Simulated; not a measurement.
A run of the program:

Contents of input.yaml:

```yaml
crystal:
  lattice:
    - [0.0, 2.96096475, 2.96096475]
    - [2.96096475, 0.0, 2.96096475]
    - [2.96096475, 2.96096475, 0.0]
  atoms:
    - { symbol: Ti, position: [0.0, 0.0, 0.0], spin: 2.0 }
    - { symbol: S, position: [0.25, 0.25, 0.25] }
kpoints:
  mp_grid: { grid: [6, 6, 6] }
scf:
  occupations: { method: gaussian, width: 0.05 }
hamiltonian:
  xc: lda
  pseudopotentials: { kind: all_electron, lapw: { basis_error: 0.001 } }
  hubbard:
    sites: [{ species: Ti, l: d, u_eff: 2 }]
    double_counting: fll
    projectors: ortho-atomic
magnetization:
  spin_polarized: true
  initial_magnetization: 2.0
  spin_locking: { lock_magnetization: hard }
output:
  forces: true
  stress: true
  eigenvalues: true
  hubbard: {}
```

Potentials or basis: all-electron LAPW, scalar-relativistic.

Run with:

```bash
$ dft run input.yaml --threads 1 --pin off --max-ram 3072MiB --backend cpu --events-out ev --progress --plain --runs-dir out
```

Hardware: 1 thread of Arm Neoverse V2, on a shared host.

Task: Estimate the wall time of this run.

Result: Wall time 55 s on 1 thread of Arm Neoverse V2 (shared host), peak memory 0.38 GiB. Counts: scf iterations 16, plane waves 387, k points 16, bands 18.
